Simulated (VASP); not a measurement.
Here is a VASP 6.6.1 calculation.

Contents of INCAR:

```
SYSTEM = Si2HC2
PREC     = Accurate       ! precision mode
ENCUT    = 450            ! plane-wave cutoff, eV
EDIFF    = 1E-6           ! SCF threshold, eV
ISMEAR   = 0              ! smearing method
SIGMA    = 0.05           ! smearing width, eV
LREAL    = .FALSE.        ! projectors in reciprocal space
LASPH    = .TRUE.         ! aspherical terms in the spheres
NELM     = 80             ! most SCF steps
ALGO     = Normal         ! electronic algorithm
ISIF     = 2              ! what is computed and relaxed
LWAVE    = .FALSE.        ! write WAVECAR
LCHARG   = .FALSE.        ! write CHGCAR
GGA      = PE             ! functional
IBRION   = 2              ! ionic algorithm
NSW      = 60             ! ionic steps
EDIFFG   = -0.01          ! ionic threshold
```

File KPOINTS:

```
Automatic mesh
0
G
  8 8 1
  0 0 0
```

File POSCAR:

```
Si2HC2
1.0
    3.0800000000      0.0000000000      0.0000000000
   -1.5400000000      2.6673582437      0.0000000000
    0.0000000000      0.0000000000     23.7900000000
C Si H
4 4 2
Direct
    0.0000000000      0.0000000000      0.3194619588
    0.3333333333      0.6666666667      0.4253888188
    0.6666666667      0.3333333333      0.5313156789
    0.3333333333      0.6666666667      0.6372425389
    0.3333333333      0.6666666667      0.3459436738
    0.6666666667      0.3333333333      0.4518705338
    0.3333333333      0.6666666667      0.5577973939
    0.0000000000      0.0000000000      0.6637242539
    0.0000000000      0.0000000000      0.7267759563
    0.0000000000      0.0000000000      0.2732240437
```

Potentials or basis: VASP PAW PBE potentials, release 64 (C, Si, H).

The run is started by

```bash
$ cat potpaw_PBE.64/C/POTCAR potpaw_PBE.64/Si/POTCAR potpaw_PBE.64/H/POTCAR > POTCAR
$ mpirun -np 1 vasp_std > vasp.out
```

(1) Estimate the energy gained by relaxing.

(2) Estimate the band gap on the k mesh.

Answers

(1) 1.3 meV/atom.

(2) 2.52 eV, indirect (least direct gap 3.56 eV).

Run time: the PBE relaxation behind this (10 atoms in its input) took 3.8 min of wall time on one MPI rank of Intel Xeon 6975P-C (Granite Rapids). The host was shared with other jobs.
